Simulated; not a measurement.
# Ba₃Sc: competing structures

All numbers below come from an electronic-structure code, DFT PBE, scalar-relativistic, plane waves, PAW. All cells share a 420 eV cutoff and Γ-centred k meshes spaced at most about 0.3 Å⁻¹ (about 0.25 or finer for metals, 2π included). Spin is collinear in cells that carry moments; the others ran without spin or lost their moments.

The zero of energy is the elements' standard structures at the same level; no fitted shifts are applied.

Temperature and zero-point effects are left out. The comparison covers the computed candidates alone. Another magnetic order may lie lower.

Invented guesses were relaxed alike, and ends that match in structure, energy and magnetic state were merged. ΔE counts from the first row. Coordination counts all near atoms (those within 1.25 times the shortest distance at each site; a plus sign parts nearer from farther groups; a slash parts the counts of unlike sites). The ends were matched against large subsets of the Crystallography Open Database and the Materials Project, so a missing match doesn't prove that a structure is unreported.

```csv
#,reached from,type and space group,atoms,Å³/atom,coordination,ΔE (meV/atom),gap on mesh (eV),moments,in databases
1,"TiAl3 (D0_22) type (I4/mmm), changed on relaxing","BiF3 (D0_3), Fm-3m (No. 225)",4,48.3,"Ba 8+6, Sc 8+6",0,0.00,none,no match
2,Cu3Au (L1_2) type (Pm-3m),"Cu3Au (L1_2), Pm-3m (No. 221)",4,49.2,"Ba 12, Sc 12",30,0.00,none,no match
3,Li3N type (P6/mmm),"Li3N, P6/mmm (No. 191)",4,62.8,"Ba 2/6, Sc 2+6",308,0.00,none,no match
4,random cell,Fd-3m (No. 227),8,88.3,"Ba 2/4, Sc 20+6",1686,0.00,"parallel, 1.3 μB",no match
```

The lowest: Space group Fm-3m (No. 225), cubic, a = 9.178 Å. Ba on a site of symmetry m-3m is surrounded by 8 Ba at 3.97 Å and 6 Sc at 4.59 Å; around Ba on a site of symmetry -43m lie 4 Ba at 3.97 Å, 4 Sc at 3.97 Å and 6 Ba at 4.59 Å; Sc is surrounded by 8 Ba at 3.97 Å and 6 Ba at 4.59 Å. Its energy over the elements is +0.29 eV/atom. The separate elements lie lower, so it is unstable against them. An observed structure of this formula, if there is one, may be missing.

```
CELL_PARAMETERS angstrom
0.00000 4.58911 4.58911
4.58911 0.00000 4.58911
4.58911 4.58911 0.00000
ATOMIC_POSITIONS crystal
Ba 0.50000 0.50000 0.50000
Ba 0.25000 0.25000 0.25000
Ba 0.75000 0.75000 0.75000
Sc 0.00000 0.00000 0.00000
```

The second: Space group Pm-3m (No. 221), cubic, a = 5.816 Å. Around Ba lie 4 Sc at 4.11 Å and 8 Ba at 4.11 Å; Sc is surrounded by 12 Ba at 4.11 Å. Counting all near atoms, the first has Ba 8+6, Sc 8+6 and the second has Ba 12, Sc 12. Cells relaxed within their symmetry can be saddle points.

```cif
data_structure
_symmetry_space_group_name_H-M 'Pm-3m'
_symmetry_Int_Tables_number 221
_cell_length_a 5.8164
_cell_length_b 5.8164
_cell_length_c 5.8164
_cell_angle_alpha 90.000
_cell_angle_beta 90.000
_cell_angle_gamma 90.000
_cell_volume 196.78
loop_
_atom_site_label
_atom_site_type_symbol
_atom_site_symmetry_multiplicity
_atom_site_Wyckoff_symbol
_atom_site_fract_x
_atom_site_fract_y
_atom_site_fract_z
_atom_site_occupancy
Ba1 Ba 3 c 0.00000 0.50000 0.50000 1
Sc1 Sc 1 a 0.00000 0.00000 0.00000 1
```

Some types were kept out of the candidates beforehand, so the set may lack a known form.
